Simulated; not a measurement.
Level of theory: DFT PBE, scalar-relativistic, plane waves, PAW. Settings: cutoff 420 eV, Γ-centred meshes spaced at most about 0.3 Å⁻¹, and about 0.25 Å⁻¹ or finer for metals (2π included), Gaussian smearing. No spin polarisation.

All energies are static (0 K, no zero-point motion).

Two forms of Cd₂Hg₃S₅ were relaxed alike.

A.

```xyz
10
Lattice="-2.1100 2.1100 14.8996 2.1100 -2.1100 14.8996 2.1100 2.1100 -14.8996" Properties=species:S:1:pos:R:3 pbc="T T T"
Cd    0.0000    0.0000   23.8170
Cd    0.0000    0.0000    5.9822
Hg    0.0000    0.0000   17.9111
Hg    0.0000    0.0000    0.0000
Hg    0.0000    0.0000   11.8881
S     2.1100    0.0000    7.4498
S     0.0000    2.1100    4.5186
S     2.1100    0.0000    1.5056
S     2.1100    0.0000   13.3940
S     0.0000    2.1100   10.3810
```

B.

```xyz
10
Lattice="2.1104 1.2184 17.1945 -2.1104 1.2184 17.1945 0.0000 -2.4369 17.1945" Properties=species:S:1:pos:R:3 pbc="T T T"
Cd    0.0000    0.0000   51.5645
Cd    0.0000    0.0000   10.3128
Hg    0.0000    0.0000   30.9560
Hg    0.0000    0.0000   41.2837
Hg    0.0000    0.0000   20.6208
S     0.0000    0.0000   33.5482
S     0.0000    0.0000   12.8845
S     0.0000    0.0000   43.8789
S     0.0000    0.0000   23.2107
S     0.0000    0.0000    2.5534
```

Question: Which placement of the atoms is lower in energy, and by how much?

Answer: They are level within the accuracy (under 1 meV/atom apart). The two share one framework of sites and differ in which element sits where. A has Cd and Hg ordered on zinc blende sites, space group I-4m2 (No. 119), 26.5 Å³/atom and no gap on its mesh; B has Cd and Hg ordered on zinc blende sites, space group R3m (No. 160), 26.5 Å³/atom and no gap. Counting S atoms around Cd and Hg (those within 1.25 times the shortest such distance or 1.15 times the sum of covalent radii, 1.27 where that leaves under three), A and B both have Cd 4, Hg 4. In A, Cd is surrounded by 4 S at 2.57 Å; Hg on a site of symmetry 2mm is surrounded by 4 S at 2.59 Å; S on a site of symmetry -4m2 is surrounded by 4 Cd at 2.57 Å; 3 more sites not described. In B, around Cd on its first site lie 4 S at 2.57 Å; Hg on its first site is surrounded by 4 S at 2.59 Å; S on its first site is surrounded by 3 Cd at 2.57 Å and 1 Hg at 2.59 Å; 7 more sites not described. Both come from invented guesses. Shaken at random and relaxed again, A came back.

The k mesh leaves some 4 meV/atom of noise in the energy of each metallic cell. These runs have no spin–orbit coupling, which can matter for Hg. Cells without such a test can be saddle points.
